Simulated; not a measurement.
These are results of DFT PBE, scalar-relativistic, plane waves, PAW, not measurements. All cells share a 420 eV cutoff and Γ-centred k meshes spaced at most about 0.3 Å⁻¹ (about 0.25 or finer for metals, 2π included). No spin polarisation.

All energies are static (0 K, no zero-point motion).

Question: Which of these relaxed structures of ScBSb3 is the lowest in energy?
1. Space group R-3 (No. 148), trigonal, a = 7.603 Å, c = 13.349 Å. Around Sc lie 1 B at 2.43 Å and 9 Sb at 3.07–3.22 Å; B is surrounded by 1 B at 1.65 Å, 3 Sb at 2.42 Å and 1 Sc at 2.43 Å; Sb has 1 B at 2.42 Å, 3 Sc at 3.07–3.22 Å, 1 B at 3.10 Å and 2 Sb at 3.11 Å.
2. Space group R-3c (No. 167), trigonal, a = 8.791 Å, c = 10.017 Å. Sc has 2 B at 2.50 Å and 12 Sb at 3.37–3.42 Å; around B lie 3 Sb at 2.26 Å and 2 Sc at 2.50 Å; Sb has 1 B at 2.26 Å, 2 Sb at 3.04 Å and 4 Sc at 3.37–3.42 Å.
3. Space group P3m1 (No. 156), trigonal, a = 3.606 Å, c = 10.539 Å. Sc has 6 Sb at 2.99–3.04 Å and 6 Sc at 3.61 Å; B is surrounded by 4 Sb at 2.24–2.26 Å; around Sb on its first site lie 1 B at 2.24 Å and 3 Sc at 2.99 Å; Sb on its second site is surrounded by 3 B at 2.26 Å and 12 Sb at 3.61–3.74 Å; 1 more site not described.

Answer: 1. The next of these, cell 2, lies 52 meV/atom higher. Cell 1 holds B–B pairs (shortest 1.65 Å); cell 2 holds Sb–Sb chains (shortest 3.04 Å) (bonds between like non-metal atoms; other contacts aren't counted). All come from invented guesses.

No dispersion correction is applied, so the spacing and binding between layers, chains or molecules are poorly described (P3m1), and this can change margins and order among such cells. Spin–orbit coupling, which can matter for Sb, is left out. Cells relaxed within their symmetry can be saddle points. Some candidate types were left out of the draw beforehand, so a known form may be missing.
